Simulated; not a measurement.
An input:

```yaml
crystal:
  lattice:
    - [5.085992629, 0.0, 0.0]
    - [-2.5429963145, 4.4045988202, 0.0]
    - [0.0, 0.0, 3.1177134816]
  atoms:
    - { symbol: Zr, position: [0.0, 0.0, 0.0] }
    - { symbol: Zr, position: [0.3333333333, 0.6666666667, 0.5] }
    - { symbol: Zr, position: [0.6666666667, 0.3333333333, 0.5] }
hamiltonian:
  xc: lda
  pseudopotentials:
    kind: paw
    paw:
      Zr: "pseudopotentials/Zr.paw"
basis:
  ecutwfc: 420
  fft_grid_basis: typed
kpoints:
  mp_grid: { grid: [7, 7, 10], shift: [0, 0, 0] }
magnetization:
  spin_polarized: false
scf:
  occupations: { method: fermi_dirac, width: 0.1 }
relax:
  max_steps: 60
  f_tol: 0.01
  cell: {}
```

and its output:

```
Warning: the record states the generating functional pbe (its physics header spells it `PBE`), which answers neither for hamiltonian.xc's functional nor for the lda family's — results may be inconsistent (PPs are generated against a specific XC)
Engine: dft, x86_64-unknown-linux-gnu
Pseudopotentials: kind: paw
Pseudopotential: Zr, paw, valence charge 12, recommended cutoff 420 eV (normal) 
Functional definition: SPW92
  exchange = slater_x
  correlation = pw_c
Crystal: 3 atoms, lattice volume = 69.842 Å³
Basis set: ecut = 420 eV, 1385 PW (Γ)
Bands: 22, of which v1, the nominal top of the filled ones, is band 18 counted from 1 (17 counted from 0)
Symmetry: 24 space group operations
Space group: P6/mmm (ITA 191), of the structure as read, at distance tolerance 4.1e-5 Å
k-points: 48 of 490
Non-local potential: Zr, projectors of the file, l = 0: 3, l = 1: 2, l = 2: 2, l = 3: 2
PAW form: soft (Blöchl's): semilocal exchange-correlation on the pseudo side does not see the compensation charge
PAW frozen core: Zr, regenerated for the run's functional, and the local potential with it (the file was generated under x = pbe(κ = 0.804, μ = 0.2195149727645171), c = pbe(β = 0.06672455060314922))
PAW one-centre angular grid: Zr, 590 points (default); XC on 64 Gauss nodes
Initial density: superposition of atomic densities (neutral atoms: chi_scale 0, normalization atom), corrected by the library's trained network
Initial wavefunctions: pseudopotential atomic-orbital guess
Functional: x = slater, c = lda
SCF iter   1: F=—  HF=-12232.382004 eV  |F-HF|=—  |Δ(HF+E_count)|=         —  Δρ=1.05e-2  dr2=1.90e-1  ethr=1.77e-3  ⟨swp⟩=4.0  Hψ=3811  notcnv=0
SCF iter   2: F=—  HF=-12232.369768 eV  |F-HF|=—  |Δ(HF+E_count)|=   1.22e-2  Δρ=7.21e-3  dr2=1.02e-1  ethr=5.27e-4  ⟨swp⟩=1.0  Hψ=1440  notcnv=0
SCF iter   3: F=—  HF=-12232.356513 eV  |F-HF|=—  |Δ(HF+E_count)|=   1.33e-2  Δρ=1.28e-3  dr2=1.29e-3  ethr=2.82e-4  ⟨swp⟩=2.0  Hψ=1373  notcnv=0
SCF iter   4: F=—  HF=-12232.356474 eV  |F-HF|=—  |Δ(HF+E_count)|=   3.90e-5  Δρ=4.12e-4  dr2=3.56e-4  ethr=3.58e-6  ⟨swp⟩=2.0  Hψ=1320  notcnv=0
SCF iter   5: F=—  HF=-12232.356416 eV  |F-HF|=—  |Δ(HF+E_count)|=   5.80e-5  Δρ=7.85e-5  dr2=7.41e-6  ethr=9.89e-7  ⟨swp⟩=1.8  Hψ=1119  notcnv=0
SCF iter   6: F=—  HF=-12232.356415 eV  |F-HF|=—  |Δ(HF+E_count)|=   1.27e-6  Δρ=2.00e-5  dr2=4.96e-7  ethr=2.06e-8  ⟨swp⟩=2.2  Hψ=1377  notcnv=0
SCF iter   7: F=-12232.356415 eV  HF=-12232.356415 eV  |F-HF|=1.33e-9  |Δ(HF+E_count)|=   2.79e-8  Δρ=4.41e-6  dr2=5.18e-9  ethr=2.78e-10  ⟨swp⟩=4.0  Hψ=3302  notcnv=0
SCF 1 converged in 7 iterations: F = -12232.356415 eV  dr2 = 5.18e-9
relax step   1: F+E_penalty+E_count = -12232.35641478 eV  Δ(F+E_penalty+E_count) = +0.000e0 eV  max|allowed force component| = 1.419e-16 eV/Å  Δτ_max = 0.0000 Å  P = -7.100 GPa  Ω = 69.842 Å³  (7 SCF iters, dr2 threshold 1.00e-7 eV, accepted)
...
iter 5 did not close the SCF: its close was put off for the readings that it lacked (scf_convergence_deferred on its scf_iter line)
SCF iter   5: F=-12232.483604 eV  HF=-12232.483604 eV  |F-HF|=1.82e-12  |Δ(HF+E_count)|=  1.82e-12  Δρ=3.48e-8  dr2=1.77e-12  ethr=1.00e-12  ⟨swp⟩=1.0  Hψ=1056  notcnv=0
iter 6 did not close the SCF: its close was put off for the readings that it lacked (scf_convergence_deferred on its scf_iter line)
SCF iter   6: F=-12232.483604 eV  HF=-12232.483604 eV  |F-HF|=0.00e0  |Δ(HF+E_count)|=    0.00e0  Δρ=9.51e-9  dr2=3.23e-14  ethr=1.00e-12  ⟨swp⟩=1.0  Hψ=1056  notcnv=0
iter 7 did not close the SCF: its close was put off for the readings that it lacked (scf_convergence_deferred on its scf_iter line)
SCF iter   7: F=-12232.483604 eV  HF=-12232.483604 eV  |F-HF|=7.28e-12  |Δ(HF+E_count)|=  7.28e-12  Δρ=2.02e-9  dr2=4.22e-15  ethr=1.00e-12  ⟨swp⟩=1.0  Hψ=1056  notcnv=0
SCF iter   8: F=-12232.483604 eV  HF=-12232.483604 eV  |F-HF|=1.82e-12  |Δ(HF+E_count)|=  7.28e-12  Δρ=4.93e-10  dr2=2.18e-16  ethr=1.00e-12  ⟨swp⟩=2.0  Hψ=3118  notcnv=0
SCF 6 converged in 8 iterations: F = -12232.483604 eV  dr2 = 2.18e-16
relax step   6: F+E_penalty+E_count = -12232.48360353 eV  Δ(F+E_penalty+E_count) = +3.909e-4 eV  max|allowed force component| = 2.027e-16 eV/Å  Δτ_max = 0.0000 Å  P = -0.004 GPa  Ω = 64.739 Å³  stress off target by 4.19e-3 GPa  SCF on the basis re-selected at this cell (its energy is not comparable with the rows above)  (8 SCF iters)
basis re-selected at this cell: Δ(F+E_penalty+E_count) = +3.909e-4 eV, ΔP = -0.004 GPa vs the last step (what re-selecting the basis moved, of the pressure what is left beyond the Pulay correction that the steps carried, after the strain that the cell walked since its last selection, with what the two solves' SCF thresholds leave and, on support functions, any second-order correction that the steps lacked; it is no measure of the basis error at this ecutwfc). This SCF's stress stands 4.19e-3 GPa from its target on what of the cell is left free (relax.cell.stress_tol is 5.00e-2 GPa) and its largest allowed force component is 2.03e-16 eV/Å (relax.f_tol is 1.00e-2 eV/Å): within both
SCF converged after 8 iterations
Free energy (F): -12232.483604 eV
Harris-Foulkes:  -12232.483604 eV  (|F-HF|=1.82e-12)
Internal energy: -12232.392420 eV  (E = F + TS)
E sigma→0 (E₀):  -12232.438012 eV
Entropy (-TS):   -0.091183 eV (-30.394 meV/atom)
Fermi energy:    14.829295 eV
--- Per-component energies (eV) ---
  E_band       = -251.821355
  E_kinetic    = 1005.273134
  E_local      = -1798.226389  (includes V_loc(G=0)·N_el)
  E_nonlocal   = 255.535836
  E_hartree    = 555.734537
  E_xc         = -482.770695
  E_vxc        = -573.620334  (∫ρ·V_xc dr)
  E_paw        = -8548.628648  (= ΣΔE_a)
  E_vpaw       = -252.252746  (= ΣTr[D̂ρ^β])
  E_aug_tail   = 0.000069  (compensation charges beyond the density's cutoff)
  E_ewald      = -3220.421467
  E_core_change = 1.111203  (= ΣΔE_core)
  E_smearing   = -0.091183  (= −TS)
  E_closure    = -0.000000  (closes the sum)
  Σ components = -12232.483604   (vs F -12232.483604, Δ=0.00e0)
--- Forces (eV/Å), atoms counted from 1 ---
  atom   1  Zr     0.00000000     0.00000000     0.00000000
  atom   2  Zr     0.00000000    -0.00000000     0.00000000
  atom   3  Zr     0.00000000     0.00000000    -0.00000000
  max |Σ_I F_I| component: 5.55e-17 eV/Å
--- Stress (GPa, compression-positive) ---
       -0.004187       0.000000      -0.000000
        0.000000      -0.004187      -0.000000
       -0.000000      -0.000000      -0.004179
  P = ⅓ Tr σ = -0.0042 GPa (-0.042 kbar)
--- Relaxed structure (5 steps of the walk, 5 accepted, 1 SCFs on fresh bases) ---
  F+E_penalty+E_count = -12232.48360353 eV   max|allowed force component| = 2.027e-16 eV/Å   (the final SCF, on the basis selected at the relaxed cell)
  cell:  # Å, volume = 64.7393 Å³
    - [4.927461149625763, 4.757076248737047e-34, 0.0]
    - [-2.4637305748128817, 4.267306531736786, -3.555857611910223e-18]
    - [0.0, -2.5169477784202166e-18, 3.0788693775418494]
  atoms:
    - { symbol: Zr, position: [-2.7094733687885247e-37, 5.7693280801517715e-36, -1.1591269220898192e-69] }
    - { symbol: Zr, position: [0.33333333333333337, 0.6666666666666667, 0.5000000000000001] }
    - { symbol: Zr, position: [0.6666666666666667, 0.33333333333333337, 0.5000000000000001] }
```

Command:

```sh
dft run input.yaml --threads 2 --pin off --max-ram 5120MiB --backend cpu --events-out ev --progress --plain --runs-dir out
```

On 2 threads of Intel(R) Xeon(R) 6975P-C (Granite Rapids) (shared host) this took about 7.1 s of wall time and 13 s of CPU time.
